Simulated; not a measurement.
An input:

```yaml
crystal:
  lattice:
    - [-2.0879572302, 2.5389266474, 1.8615020594]
    - [2.5389266474, -2.0879572302, 1.8615020594]
    - [4.2533085027, 4.2533085027, -1.0355507457]
  atoms:
    - { symbol: La, position: [0.0413808848, 0.9586191152, 0.0] }
    - { symbol: La, position: [0.7086191152, 0.2913808848, 0.5] }
hamiltonian:
  xc: pbe
  pseudopotentials:
    kind: paw
    paw:
      La: "pseudopotentials/La.paw"
basis:
  ecutwfc: 420
  fft_grid_basis: typed
kpoints:
  mp_grid: { grid: [16, 16, 9], shift: [0, 0, 0] }
magnetization:
  spin_polarized: false
scf:
  occupations: { method: fermi_dirac, width: 0.1 }
output:
  write_density: true
  write_potential: true
  elf: true
  volumetric_format: npy
```

Output

```
Engine: dft, x86_64-unknown-linux-gnu
Pseudopotentials: kind: paw
Pseudopotential: La, paw, valence charge 11, recommended cutoff 420 eV (normal) 
Functional definition: PBE
  parameter kappa = 0.804
  parameter beta = 0.06672455060314922
  exchange = pbe_x(kappa = kappa, mu = beta*pi^2/3)
  correlation = pbe_c(beta = beta)
Crystal: 2 atoms, lattice volume = 75.428 Å³
Basis set: ecut = 420 eV, 1473 PW (Γ)
Bands: 15, of which v1, the nominal top of the filled ones, is band 11 counted from 1 (10 counted from 0)
Symmetry: 4 space group operations
Space group: C2/c (ITA 15), of the structure as read, at distance tolerance 4.2e-5 Å
k-points: 617 of 2304
Non-local potential: La, projectors of the file, l = 0: 3, l = 1: 2, l = 2: 2, l = 3: 3
PAW form: soft (Blöchl's): semilocal exchange-correlation on the pseudo side does not see the compensation charge
PAW one-centre angular grid: La, 590 points (default); XC on 64 Gauss nodes
Initial density: superposition of atomic densities (neutral atoms: chi_scale 0, normalization atom), corrected by the library's trained network
Initial wavefunctions: pseudopotential atomic-orbital guess
Functional: x = pbe(κ = 0.804, μ = 0.2195149727645171), c = pbe(β = 0.06672455060314922)
SCF iter   1: F=—  HF=-12500.196529 eV  |F-HF|=—  |Δ(HF+E_count)|=         —  Δρ=2.29e-3  dr2=1.64e-3  ethr=1.77e-3  ⟨swp⟩=5.8  Hψ=49118  notcnv=0
SCF iter   2: F=—  HF=-12500.197344 eV  |F-HF|=—  |Δ(HF+E_count)|=   8.14e-4  Δρ=1.37e-3  dr2=6.67e-4  ethr=7.44e-6  ⟨swp⟩=2.0  Hψ=20887  notcnv=0
SCF iter   3: F=—  HF=-12500.198419 eV  |F-HF|=—  |Δ(HF+E_count)|=   1.08e-3  Δρ=2.05e-4  dr2=2.53e-5  ethr=3.03e-6  ⟨swp⟩=2.0  Hψ=15787  notcnv=0
SCF iter   4: F=—  HF=-12500.198414 eV  |F-HF|=—  |Δ(HF+E_count)|=   4.97e-6  Δρ=5.51e-5  dr2=2.48e-6  ethr=1.15e-7  ⟨swp⟩=2.0  Hψ=17129  notcnv=0
SCF iter   5: F=—  HF=-12500.198414 eV  |F-HF|=—  |Δ(HF+E_count)|=   2.52e-7  Δρ=1.48e-5  dr2=2.43e-7  ethr=1.13e-8  ⟨swp⟩=2.0  Hψ=11017  notcnv=0
SCF iter   6: F=-12500.198414 eV  HF=-12500.198414 eV  |F-HF|=2.05e-9  |Δ(HF+E_count)|=  2.46e-10  Δρ=3.04e-6  dr2=9.52e-9  ethr=4.55e-10  ⟨swp⟩=6.1  Hψ=30362  notcnv=0
SCF 1 converged in 6 iterations: F = -12500.198414 eV  dr2 = 9.52e-9
SCF converged after 6 iterations
Free energy (F): -12500.198414 eV
Harris-Foulkes:  -12500.198414 eV  (|F-HF|=2.05e-9)
Internal energy: -12500.069050 eV  (E = F + TS)
E sigma→0 (E₀):  -12500.133732 eV
Entropy (-TS):   -0.129364 eV (-64.682 meV/atom)
Fermi energy:    10.819835 eV
--- Per-component energies (eV) ---
  E_band       = -95.061458
  E_kinetic    = 385.258977
  E_local      = -679.039612  (includes V_loc(G=0)·N_el)
  E_nonlocal   = 189.450545
  E_hartree    = 214.714528
  E_xc         = -278.166240
  E_vxc        = -294.478026  (∫ρ·V_xc dr)
  E_paw        = -10831.738651  (= ΣΔE_a)
  E_vpaw       = -125.680845  (= ΣTr[D̂ρ^β])
  E_aug_tail   = -0.000000  (compensation charges beyond the density's cutoff)
  E_ewald      = -1500.548596
  E_smearing   = -0.129364  (= −TS)
  E_closure    = 0.000000  (closes the sum)
  Σ components = -12500.198414   (vs F -12500.198414, Δ=0.00e0)
--- Band table (eV; the first three rows and the last of 617) ---
  k-point 0: bands = ["-22.0380", "-21.8462", "-6.3641", "-5.2218", "-5.2202", "-5.0424", "-5.0416", "-5.0105", "7.6203", "9.0901", "11.8931", "12.1366", "12.1400", "12.2806", "12.3624"]
  k-point 1: bands = ["-22.0324", "-21.8522", "-6.3278", "-5.2164", "-5.2149", "-5.0572", "-5.0478", "-5.0471", "7.7140", "9.1094", "11.8752", "12.1314", "12.1347", "12.1989", "12.2751"]
  k-point 2: bands = ["-22.0162", "-21.8693", "-6.2220", "-5.2011", "-5.1998", "-5.1888", "-5.0636", "-5.0630", "7.9787", "9.1528", "11.7566", "12.0534", "12.1222", "12.1243", "12.1271"]
  k-point 616: bands = ["-21.8301", "-21.8194", "-6.3137", "-6.2709", "-5.4023", "-5.3914", "-5.3366", "-5.3302", "9.1043", "9.2905", "10.3872", "10.5741", "12.2033", "12.4153", "12.4726"]
```

Launched by

```sh
dft run input.yaml --threads 1 --pin off --max-ram 3584MiB --backend cpu --events-out ev --progress --plain --runs-dir out
```

On 1 thread of Intel(R) Xeon(R) Platinum 8259CL CPU @ 2.50GHz (Skylake/Cascade Lake) (shared host) this took about 65 s of wall time and 59 s of CPU time.
